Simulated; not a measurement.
These are results of DFT PBE, scalar-relativistic, plane waves, PAW, not measurements. The screen uses 420 eV, coarse Γ-centred meshes (up to 0.6 Å⁻¹ on the start cell), Gaussian smearing of 0.15 eV, tolerances of 0.08 eV/Å and 0.8 GPa and 16 steps at most, with the symmetry of each start kept. No spin polarisation. Energies are free energies per atom, good to about 0.1 eV/atom between metallic cells, end volumes are rough, and groups of ends are read at 0.1 Å.

Two unrelaxed guesses for La2TaO5:

A.

```
La Ta O
1.0
    -3.13974    3.13974    3.59956
     3.13974   -3.13974    3.59956
     3.13974    3.13974   -3.59956
La Ta O
2 1 5
Direct
  0.75000 0.25000 0.50000
  0.25000 0.75000 0.50000
  0.50000 0.50000 0.00000
  0.19831 0.19831 0.39663
  0.80169 0.80169 0.60337
  0.19831 0.80169 0.00000
  0.80169 0.19831 0.00000
  0.00000 0.00000 0.00000
```

B.

```
La Ta O
1.0
    -3.27866    3.27866    2.87711
     3.27866   -3.27866    2.87711
     3.27866    3.27866   -2.87711
La Ta O
2 1 5
Cartesian
  0.0000 3.2787 1.4386
  3.2787 0.0000 1.4386
  0.0000 0.0000 0.0000
  1.4484 1.4484 2.8771
  1.8303 1.8303 0.0000
  -1.4484 1.4484 2.8771
  1.4484 -1.4484 2.8771
  0.0000 0.0000 2.8771
```

**Question.** Does the order of the two change on relaxation?

**Answer.** As given, B is lower by 0.25 eV/atom. Relaxed, both fall into the same structure. A goes from I4/mmm at 17.7 Å³/atom to I4/mmm at 15.2 Å³/atom and gains 1.57 eV/atom. B goes from I4/mmm at 15.5 Å³/atom to I4/mmm at 15.1 Å³/atom and gains 1.31 eV/atom. The closest pair in A goes from O–O at 1.76 Å to Ta–O at 1.92 Å. The closest pair in B goes from O–O at 2.05 Å to Ta–O at 1.92 Å. At the end, in A: La is surrounded by 8 O at 2.72 Å, 2 La at 3.00 Å, 4 O at 3.51 Å and 4 Ta at 3.51 Å; Ta is surrounded by 4 O at 1.92 Å, 2 O at 3.00 Å and 8 La at 3.51 Å; O on a site of symmetry m2m is surrounded by 1 Ta at 1.92 Å, 3 O at 2.57–2.71 Å and 4 La at 2.72 Å; 1 more site not described. The lowest end among all the guesses of this search lies 1.09 eV/atom under the better of the two.

These runs have no spin–orbit coupling, which can matter for Ta.

Of two of the runs behind this (PBE cell relaxation; inputs of 8 atoms), the shorter took 38 s of wall time and the longer 42 s, on one thread of Intel Xeon Platinum 8259CL (Skylake/Cascade Lake). Launch command: `dft run input.yaml --threads 1 --pin off --max-ram 2560MiB --backend cpu --events-out ev --progress --plain --runs-dir out`. The hosts were shared, and the program was a development build.
